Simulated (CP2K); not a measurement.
# PBE/DZVP on SiGe3: a test of settings

Aim: start from a run with usual settings and see what each changed setting does to the results.

Program: CP2K 2026.2. Level of theory: PBE/DZVP, atoms fixed, no spin polarisation. These are calculated values, not measurements.

**1. The starting structure**

The structure is tetragonal, space group P-4m2 (No. 115). Conventional cell: a = 3.970 Å, b = 3.970 Å, c = 5.594 Å, α = 90.00°, β = 90.00°, γ = 90.00°. Si (site symmetry -4m2) has 4 Ge at 2.41 Å in its first shell of neighbours. Ge (site symmetry 2mm) has 2 Si at 2.41 Å and 2 Ge at 2.45 Å in its first shell of neighbours. Ge (site symmetry -4m2) has 4 Ge at 2.45 Å in its first shell of neighbours.

Coordinates:

```cif
data_structure
_symmetry_space_group_name_H-M 'P 1'
_symmetry_Int_Tables_number 1
_cell_length_a 3.9699
_cell_length_b 3.9699
_cell_length_c 5.5940
_cell_angle_alpha 90.000
_cell_angle_beta 90.000
_cell_angle_gamma 90.000
_cell_volume 88.16
loop_
_atom_site_label
_atom_site_type_symbol
_atom_site_fract_x
_atom_site_fract_y
_atom_site_fract_z
_atom_site_occupancy
Si1 Si 0.00000 0.00000 0.00000 1
Ge1 Ge 0.00000 0.50000 0.24429 1
Ge2 Ge 0.50000 0.50000 0.50000 1
Ge3 Ge 0.50000 0.00000 0.75571 1
```

The structure type (ordered alloy on diamond lattice) is imposed and need not be the compound's stable one.

**2. The reference run**

A small atomic basis brings errors of its own in gap and pressure, and the grid adds noise to the pressure.

run.inp reads:

```
&GLOBAL
 PROJECT run
 RUN_TYPE ENERGY_FORCE
 PRINT_LEVEL LOW
&END GLOBAL
&FORCE_EVAL
 METHOD QS
 STRESS_TENSOR ANALYTICAL
 &DFT
  BASIS_SET_FILE_NAME BASIS_MOLOPT
  POTENTIAL_FILE_NAME GTH_POTENTIALS
  &QS
   EXTRAPOLATION USE_GUESS
  &END QS
  &MGRID
   CUTOFF 350
   REL_CUTOFF 50
  &END MGRID
  &XC
   &XC_FUNCTIONAL PBE
   &END XC_FUNCTIONAL
  &END XC
  &KPOINTS
   SCHEME MONKHORST-PACK 5 5 5
   SYMMETRY F
   FULL_GRID F
  &END KPOINTS
  &SCF
   ADDED_MOS 10
   EPS_SCF 1e-6
   MAX_SCF 80
   &DIAGONALIZATION
   &END DIAGONALIZATION
   &MIXING
    METHOD BROYDEN_MIXING
    ALPHA 0.3
   &END MIXING
   &SMEAR
    METHOD FERMI_DIRAC
    ELECTRONIC_TEMPERATURE [K] 232
   &END SMEAR
   &PRINT
    &ITERATION_INFO
    &END ITERATION_INFO
   &END PRINT
  &END SCF
  &PRINT
   &BAND_STRUCTURE
    FILE_NAME bands.bs
    ADDED_MOS 6
    &KPOINT_SET
     UNITS B_VECTOR
     SPECIAL_POINT 0.00000000 0.00000000 0.00000000
     NPOINTS 0
    &END KPOINT_SET
    &KPOINT_SET
     UNITS B_VECTOR
     SPECIAL_POINT 0.00000000 0.50000000 0.00000000
     NPOINTS 0
    &END KPOINT_SET
    &KPOINT_SET
     UNITS B_VECTOR
     SPECIAL_POINT 0.50000000 0.50000000 0.00000000
     NPOINTS 0
    &END KPOINT_SET
    &KPOINT_SET
     UNITS B_VECTOR
     SPECIAL_POINT 0.00000000 0.00000000 0.50000000
     NPOINTS 0
    &END KPOINT_SET
    &KPOINT_SET
     UNITS B_VECTOR
     SPECIAL_POINT 0.00000000 0.50000000 0.50000000
     NPOINTS 0
    &END KPOINT_SET
    &KPOINT_SET
     UNITS B_VECTOR
     SPECIAL_POINT 0.50000000 0.50000000 0.50000000
     NPOINTS 0
    &END KPOINT_SET
    &KPOINT_SET
     UNITS B_VECTOR
     SPECIAL_POINT 0.00000000 0.00000000 0.05000000
     NPOINTS 0
    &END KPOINT_SET
   &END BAND_STRUCTURE
  &END PRINT
 &END DFT
 &SUBSYS
  &CELL
   A 3.96990770 0.00000000 0.00000000
   B 0.00000000 3.96990770 0.00000000
   C 0.00000000 -0.00000000 5.59395471
  &END CELL
  &COORD
   SCALED
   Si 0.00000000 -0.00000000 -0.00000000
   Ge -0.00000000 0.50000000 0.24429257
   Ge 0.50000000 0.50000000 0.50000000
   Ge 0.50000000 -0.00000000 0.75570743
  &END COORD
  &KIND Si
   BASIS_SET DZVP-MOLOPT-SR-GTH
   POTENTIAL GTH-PBE
  &END KIND
  &KIND Ge
   BASIS_SET DZVP-MOLOPT-SR-GTH
   POTENTIAL GTH-PBE
  &END KIND
 &END SUBSYS
 &PRINT
  &STRESS_TENSOR
  &END STRESS_TENSOR
  &FORCES
  &END FORCES
 &END PRINT
&END FORCE_EVAL
```

Launch:

```console
cp2k.psmp -i run.inp
```

The program printed, shortened:

```text
[...]
 CP2K| version string:                                       CP2K version 2026.2
[...]
                             - Atoms:                                          4
[...]
                             - Spherical basis functions:                     52
[...]
 Number of electrons:                                                         16
[...]
     1 NoMix/Diag. 0.30E+00    0.4     0.87323418       -15.8482875498 -1.58E+01
[...]
    11 Broy./Diag. 0.30E+00    0.4     0.00000077       -15.7162662753 -7.35E-06
  *** SCF run converged in    11 steps ***
[...]
  Overlap energy of the core charge distribution:               0.00000002040006
  Self energy of the core charge distribution:                -35.33308503026353
  Core Hamiltonian energy:                                      8.15821885465145
  Hartree energy:                                              16.19114820755410
  Exchange-correlation energy:                                 -4.73254832363805
  Electronic entropic energy:                                  -0.00000000397908
  Fermi energy:                                                 0.18328293509248
  Total energy:                                               -15.71626627527494
  Total energy (extrapolated to T->0):                        -15.71626627328540
[...]
 ENERGY| Total FORCE_EVAL ( QS ) energy [hartree]            -15.716267663926727
 FORCES| Atomic forces [hartree/bohr]
 FORCES|   Atom     x               y               z               |f|
 FORCES|      1  7.73080045E-13  4.90892304E-13 -1.61472366E-10   1.61474963E-10
 FORCES|      2  7.10255212E-13 -1.88332287E-14 -1.33274224E-03   1.33274224E-03
 FORCES|      3 -2.41502632E-14 -3.02718162E-14  9.35380671E-11   9.35380751E-11
 FORCES|      4 -3.61518273E-14  7.11525133E-13  1.33274231E-03   1.33274231E-03
 FORCES| Sum     1.42303317E-12  1.15331239E-12  7.46772436E-13
 FORCES| Total atomic force                                       1.97808542E-12
 STRESS| Analytical stress tensor [bar]
 STRESS|                        x                   y                   z
 STRESS|      x        3.44250084630E+04   3.83084533257E-07   4.25140121462E-07
 STRESS|      y        3.83084533257E-07   3.44250077333E+04   7.40787242821E-07
 STRESS|      z        4.25140121462E-07   7.40787242821E-07   3.00901382084E+04
 STRESS| 1/3 Trace                                             3.29800514682E+04
 STRESS| Determinant                                           3.56592565714E+13
[...]
```

Wall time 5.7 s (2 threads of Arm Neoverse V1, shared host); peak memory 0.24 GiB.

Gap 0.29 eV; pressure 3.3 GPa.

**3. Change: ALPHA = 0.05**

Edit run.inp of step 2 so:

```diff
@@ -35,3 +35,3 @@
     METHOD BROYDEN_MIXING
-    ALPHA 0.3
+    ALPHA 0.05
    &END MIXING
```

Launch:

```console
cp2k.psmp -i run.inp
```

The program printed, shortened:

```text
[...]
 CP2K| version string:                                       CP2K version 2026.2
[...]
                             - Atoms:                                          4
[...]
                             - Spherical basis functions:                     52
[...]
 Number of electrons:                                                         16
[...]
     1 NoMix/Diag. 0.50E-01    0.4     0.87323418       -15.8482875498 -1.58E+01
[...]
    12 Broy./Diag. 0.50E-01    0.4     0.00000078       -15.7162327633 -2.89E-05
  *** SCF run converged in    12 steps ***
[...]
  Overlap energy of the core charge distribution:               0.00000002040006
  Self energy of the core charge distribution:                -35.33308503026353
  Core Hamiltonian energy:                                      8.15822616375131
  Hartree energy:                                              16.19116667509445
  Exchange-correlation energy:                                 -4.73254058828725
  Electronic entropic energy:                                  -0.00000000397789
  Fermi energy:                                                 0.18328194579872
  Total energy:                                               -15.71623276328285
  Total energy (extrapolated to T->0):                        -15.71623276129390
[...]
 ENERGY| Total FORCE_EVAL ( QS ) energy [hartree]            -15.716267663897391
 FORCES| Atomic forces [hartree/bohr]
 FORCES|   Atom     x               y               z               |f|
 FORCES|      1  7.72612400E-13  4.90560828E-13 -1.61339520E-10   1.61342116E-10
 FORCES|      2  7.10016958E-13 -1.92198390E-14 -1.33302102E-03   1.33302102E-03
 FORCES|      3 -2.38196970E-14 -2.99617821E-14  9.34391607E-11   9.34391685E-11
 FORCES|      4 -3.59860623E-14  7.10694208E-13  1.33302109E-03   1.33302109E-03
 FORCES| Sum     1.42282360E-12  1.15207341E-12  7.43006134E-13
 FORCES| Total atomic force                                       1.97579307E-12
[...]
```

Wall time 5.9 s (2 threads of Arm Neoverse V1, shared host); peak memory 0.24 GiB.

Against the reference run the gap moves by 0.00 eV and the energy by 0.0 meV/atom.

**4. Change: CUTOFF = 1000**

Edit run.inp of step 3 so:

```diff
@@ -15,3 +15,3 @@
   &MGRID
-   CUTOFF 350
+   CUTOFF 1000
    REL_CUTOFF 50
@@ -35,3 +35,3 @@
     METHOD BROYDEN_MIXING
-    ALPHA 0.05
+    ALPHA 0.3
    &END MIXING
```

Launch:

```console
cp2k.psmp -i run.inp
```

The program printed, shortened:

```text
[...]
 CP2K| version string:                                       CP2K version 2026.2
[...]
                             - Atoms:                                          4
[...]
                             - Spherical basis functions:                     52
[...]
 Number of electrons:                                                         16
[...]
     1 NoMix/Diag. 0.30E+00    0.5     0.87323429       -15.8482874272 -1.58E+01
[...]
    11 Broy./Diag. 0.30E+00    0.6     0.00000077       -15.7162662860 -7.37E-06
  *** SCF run converged in    11 steps ***
[...]
  Overlap energy of the core charge distribution:               0.00000002040006
  Self energy of the core charge distribution:                -35.33308503026353
  Core Hamiltonian energy:                                      8.15821873559333
  Hartree energy:                                              16.19114834314791
  Exchange-correlation energy:                                 -4.73254835093802
  Electronic entropic energy:                                  -0.00000000397908
  Fermi energy:                                                 0.18328293680660
  Total energy:                                               -15.71626628603923
  Total energy (extrapolated to T->0):                        -15.71626628404969
[...]
 ENERGY| Total FORCE_EVAL ( QS ) energy [hartree]            -15.716267672627305
 FORCES| Atomic forces [hartree/bohr]
 FORCES|   Atom     x               y               z               |f|
 FORCES|      1  1.06713928E-12  8.90882661E-13 -1.61080860E-10   1.61086859E-10
 FORCES|      2  3.86216744E-13 -2.61885823E-14 -1.33283668E-03   1.33283668E-03
 FORCES|      3  1.20078190E-14 -8.02295879E-15  9.30585188E-11   9.30585199E-11
 FORCES|      4 -8.86270343E-14  3.68177302E-13  1.33283675E-03   1.33283675E-03
 FORCES| Sum     1.37673681E-12  1.22484842E-12  6.09619560E-13
 FORCES| Total atomic force                                       1.94095180E-12
[...]
```

Wall time 8.2 s (2 threads of Arm Neoverse V1, shared host); peak memory 0.49 GiB.

Against the reference run the gap moves by 0.00 eV and the energy by 0.0 meV/atom.

**5. Change: REL_CUTOFF = 80**

Edit run.inp of step 4 so:

```diff
@@ -15,4 +15,4 @@
   &MGRID
-   CUTOFF 1000
-   REL_CUTOFF 50
+   CUTOFF 350
+   REL_CUTOFF 80
   &END MGRID
```

Launch:

```console
cp2k.psmp -i run.inp
```

The program printed, shortened:

```text
[...]
 CP2K| version string:                                       CP2K version 2026.2
[...]
                             - Atoms:                                          4
[...]
                             - Spherical basis functions:                     52
[...]
 Number of electrons:                                                         16
[...]
     1 NoMix/Diag. 0.30E+00    0.4     0.87323418       -15.8482875477 -1.58E+01
[...]
    11 Broy./Diag. 0.30E+00    0.5     0.00000077       -15.7162662736 -7.35E-06
  *** SCF run converged in    11 steps ***
[...]
  Overlap energy of the core charge distribution:               0.00000002040006
  Self energy of the core charge distribution:                -35.33308503026353
  Core Hamiltonian energy:                                      8.15821884935268
  Hartree energy:                                              16.19114821104580
  Exchange-correlation energy:                                 -4.73254832017377
  Electronic entropic energy:                                  -0.00000000397908
  Fermi energy:                                                 0.18328288011881
  Total energy:                                               -15.71626627361772
  Total energy (extrapolated to T->0):                        -15.71626627162818
[...]
 ENERGY| Total FORCE_EVAL ( QS ) energy [hartree]            -15.716267662274960
 FORCES| Atomic forces [hartree/bohr]
 FORCES|   Atom     x               y               z               |f|
 FORCES|      1  8.84721492E-13  5.92703481E-13 -1.61316282E-10   1.61319797E-10
 FORCES|      2  3.16290204E-13 -1.79618665E-14 -1.33274201E-03   1.33274201E-03
 FORCES|      3  3.74754988E-15 -7.01850366E-15  9.34181998E-11   9.34182001E-11
 FORCES|      4 -4.81212011E-14  3.15125741E-13  1.33274207E-03   1.33274207E-03
 FORCES| Sum     1.15663804E-12  8.82848852E-13  7.54709229E-13
 FORCES| Total atomic force                                       1.63915212E-12
[...]
```

It took 6.4 s on 2 threads of Arm Neoverse V1, shared host; peak memory 0.24 GiB.

Against the reference run the gap moves by 0.00 eV and the energy by 0.0 meV/atom.

**6. Change: XC_FUNCTIONAL = BLYP**

Edit run.inp of step 5 so:

```diff
@@ -16,6 +16,6 @@
    CUTOFF 350
-   REL_CUTOFF 80
+   REL_CUTOFF 50
   &END MGRID
   &XC
-   &XC_FUNCTIONAL PBE
+   &XC_FUNCTIONAL BLYP
    &END XC_FUNCTIONAL
```

Launch:

```console
cp2k.psmp -i run.inp
```

The program printed, shortened:

```text
[...]
 CP2K| version string:                                       CP2K version 2026.2
[...]
                             - Atoms:                                          4
[...]
                             - Spherical basis functions:                     52
[...]
 Number of electrons:                                                         16
[...]
     1 NoMix/Diag. 0.30E+00    0.3     0.79493336       -15.6806863883 -1.57E+01
[...]
    11 Broy./Diag. 0.30E+00    0.4     0.00000016       -15.5586028939 -6.85E-06
  *** SCF run converged in    11 steps ***
[...]
  Overlap energy of the core charge distribution:               0.00000002040006
  Self energy of the core charge distribution:                -35.33308503026353
  Core Hamiltonian energy:                                      8.25586676464503
  Hartree energy:                                              16.11790209089153
  Exchange-correlation energy:                                 -4.59928673955956
  Electronic entropic energy:                                  -0.00000000004427
  Fermi energy:                                                 0.19953322404069
  Total energy:                                               -15.55860289393075
  Total energy (extrapolated to T->0):                        -15.55860289390861
[...]
 ENERGY| Total FORCE_EVAL ( QS ) energy [hartree]            -15.558605697378630
 FORCES| Atomic forces [hartree/bohr]
 FORCES|   Atom     x               y               z               |f|
 FORCES|      1  8.69815226E-13  5.57164453E-13 -1.40228562E-10   1.40232367E-10
 FORCES|      2  7.14058973E-13 -1.85695475E-14 -1.36622915E-03   1.36622915E-03
 FORCES|      3 -2.34962028E-14 -3.07048343E-14  1.17556206E-10   1.17556213E-10
 FORCES|      4 -3.67376937E-14  7.15888540E-13  1.36622918E-03   1.36622918E-03
 FORCES| Sum     1.52364030E-12  1.22377861E-12  7.89002110E-13
 FORCES| Total atomic force                                       2.10751944E-12
[...]
```

Run time: 5 s. Hardware: 2 threads of Arm Neoverse V1, shared host; peak memory 0.24 GiB.

Totals of another method or basis aren't compared here.

**7. Change: KPOINTS = 4x4x4**

Edit run.inp of step 6 so:

```diff
@@ -19,3 +19,3 @@
   &XC
-   &XC_FUNCTIONAL BLYP
+   &XC_FUNCTIONAL PBE
    &END XC_FUNCTIONAL
@@ -23,3 +23,3 @@
   &KPOINTS
-   SCHEME MONKHORST-PACK 5 5 5
+   SCHEME MONKHORST-PACK 4 4 4
    SYMMETRY F
```

Launch:

```console
cp2k.psmp -i run.inp
```

The program printed, shortened:

```text
[...]
 CP2K| version string:                                       CP2K version 2026.2
[...]
                             - Atoms:                                          4
[...]
                             - Spherical basis functions:                     52
[...]
 Number of electrons:                                                         16
[...]
     1 NoMix/Diag. 0.30E+00    0.2     0.85264189       -15.8482875498 -1.58E+01
[...]
    11 Broy./Diag. 0.30E+00    0.3     0.00000066       -15.7237493465 -6.85E-06
  *** SCF run converged in    11 steps ***
[...]
  Overlap energy of the core charge distribution:               0.00000002040006
  Self energy of the core charge distribution:                -35.33308503026353
  Core Hamiltonian energy:                                      8.14189846344298
  Hartree energy:                                              16.19481215702259
  Exchange-correlation energy:                                 -4.72737495712563
  Electronic entropic energy:                                  -0.00000000000000
  Fermi energy:                                                 0.18156218166519
  Total energy:                                               -15.72374934652353
  Total energy (extrapolated to T->0):                        -15.72374934652353
[...]
 ENERGY| Total FORCE_EVAL ( QS ) energy [hartree]            -15.723750556143884
 FORCES| Atomic forces [hartree/bohr]
 FORCES|   Atom     x               y               z               |f|
 FORCES|      1  7.51560603E-13  4.86869127E-13 -1.15876380E-10   1.15879840E-10
 FORCES|      2  7.12325664E-13 -2.20346387E-14 -9.68797040E-04   9.68797040E-04
 FORCES|      3 -2.72454376E-14 -3.22135775E-14  2.07442911E-10   2.07442915E-10
 FORCES|      4 -4.00094984E-14  7.11796866E-13  9.68796949E-04   9.68796949E-04
 FORCES| Sum     1.39663133E-12  1.14441778E-12  7.72523105E-13
 FORCES| Total atomic force                                       1.96394070E-12
[...]
```

Run time: 4 s. Hardware: 2 threads of Arm Neoverse V1, shared host; peak memory 0.23 GiB.

Against the reference run the gap moves by 0.00 eV and the energy by -50.9 meV/atom.

**8. Change: CHARGE = 1**

Edit run.inp of step 7 so:

```diff
@@ -9,2 +9,3 @@
  &DFT
+  CHARGE 1
   BASIS_SET_FILE_NAME BASIS_MOLOPT
@@ -23,3 +24,3 @@
   &KPOINTS
-   SCHEME MONKHORST-PACK 4 4 4
+   SCHEME MONKHORST-PACK 5 5 5
    SYMMETRY F
```

Launch:

```console
cp2k.psmp -i run.inp
```

The program printed, shortened:

```text
[...]
 CP2K| version string:                                       CP2K version 2026.2
[...]
                             - Atoms:                                          4
[...]
                             - Spherical basis functions:                     52
[...]
 Number of electrons:                                                         15
[...]
     1 NoMix/Diag. 0.30E+00    0.3     0.69362702       -15.8023790726 -1.58E+01
[...]
    12 Broy./Diag. 0.30E+00    0.4     0.00000042       -15.8600439032  7.83E-07
  *** SCF run converged in    12 steps ***
[...]
  Overlap energy of the core charge distribution:               0.00000002040006
  Self energy of the core charge distribution:                -35.33308503026353
  Core Hamiltonian energy:                                      7.57445950718977
  Hartree energy:                                              16.26163483655777
  Exchange-correlation energy:                                 -4.36292484873023
  Electronic entropic energy:                                  -0.00012838824748
  Fermi energy:                                                 0.12871571485345
  Total energy:                                               -15.86004390324357
  Total energy (extrapolated to T->0):                        -15.85997970911983
[...]
 ENERGY| Total FORCE_EVAL ( QS ) energy [hartree]            -15.860042709449845
 FORCES| Atomic forces [hartree/bohr]
 FORCES|   Atom     x               y               z               |f|
 FORCES|      1  7.19745115E-13  4.94557763E-13 -2.32847359E-10   2.32848997E-10
 FORCES|      2  6.63420028E-13 -1.89907421E-14 -5.77831735E-03   5.77831735E-03
 FORCES|      3 -5.50299848E-15 -2.07456365E-14 -3.82246473E-10   3.82246474E-10
 FORCES|      4 -4.68083417E-14  6.74469961E-13  5.77831797E-03   5.77831797E-03
 FORCES| Sum     1.33085380E-12  1.12929135E-12  7.02192644E-13
 FORCES| Total atomic force                                       1.88136793E-12
[...]
```

Run time: 5.5 s. Hardware: 2 threads of Arm Neoverse V1, shared host; peak memory 0.24 GiB.

A charged periodic cell is another system, so nothing is compared.

**9. What moved**

| change | ends | gap (eV) | energy (meV/atom) | pressure (GPa) | time |
| --- | --- | --- | --- | --- | --- |
| none | converged | 0.29 | 0 | 3.3 | 5.7 s |
| ALPHA = 0.05 | converged | 0.00 | 0.0 | 0.0 | 5.9 s |
| CUTOFF = 1000 | converged | 0.00 | 0.0 | 0.0 | 8.2 s |
| REL_CUTOFF = 80 | converged | 0.00 | 0.0 | 0.0 | 6.4 s |
| XC_FUNCTIONAL = BLYP | converged | +0.13 | – | +2.1 | 5 s |
| KPOINTS = 4x4x4 | converged | 0.00 | -50.9 | -0.1 | 4 s |
| CHARGE = 1 | converged | – | – | – | 5.5 s |

The first row holds values, the others changes from it. Keys are the program's: temperature in eV (tblite) or K (CP2K), cutoffs in Ry, CUTOFP in Å. Among the numerical settings, KPOINTS = 4x4x4 moves the energy most (-50.9 meV/atom). The runs test settings. The reference's gap and pressure are those of this cheap level and cell, not checked here against a higher level, and such methods can miss a gap or a metal outright.
